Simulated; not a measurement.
Free-standing sheet of TiO$_{2}$ (a trial structure of the 1H type), cell area 7.134 Å²:

```
Ti O
1.0
     2.87015    0.00000    0.00000
    -1.43507    2.48562    0.00000
     0.00000    0.00000   32.00000
Ti O
1 2
Direct
  0.00000 0.00000 0.50000
  0.33333 0.66667 0.53523
  0.33333 0.66667 0.46477
```

These are results of DFT PBE+D3(BJ), scalar-relativistic, plane waves, PAW, not measurements. Plane waves to 420 eV, a k mesh through Γ of 12×12×1 on the computed 3-atom cell and Gaussian smearing (0.02 eV); no spin polarisation. No periodic images along c.

In an external field along +c, atoms held, its energy changes by -2.663 meV a cell at +0.2 V/Å and by -2.663 meV at −0.2 V/Å.

**Question.** What dipole and polarisability along c does the sheet have?

**Answer.** ΔE = −pF − αF²/2. The odd part gives p = −[ΔE(+F) − ΔE(−F)]/(2F) = 0.0000 e·Å a cell (none within the accuracy). The even part gives α = −[ΔE(+F) + ΔE(−F)]/F² = 0.1331 e·Å²/V.

**Question.** What thickness does that polarisability stand for?

**Answer.** α/(ε0·A) = 0.1331 × 180.95/7.134 = 3.38 Å. For a slab of thickness t and dielectric constant ε this equals t(1 − 1/ε), so it is the thickness over which the sheet would screen the field wholly.

**Question.** Predict the energy change at +0.35 V/Å.

**Answer.** −p·0.35 − α·0.35²/2 = -8.16 meV; the calculation gives -8.16 meV, so the response is still linear.

Cost: 4 runs of about 1.5 core-minutes in all, on Arm Neoverse V2, Arm Neoverse V1 (shared hosts).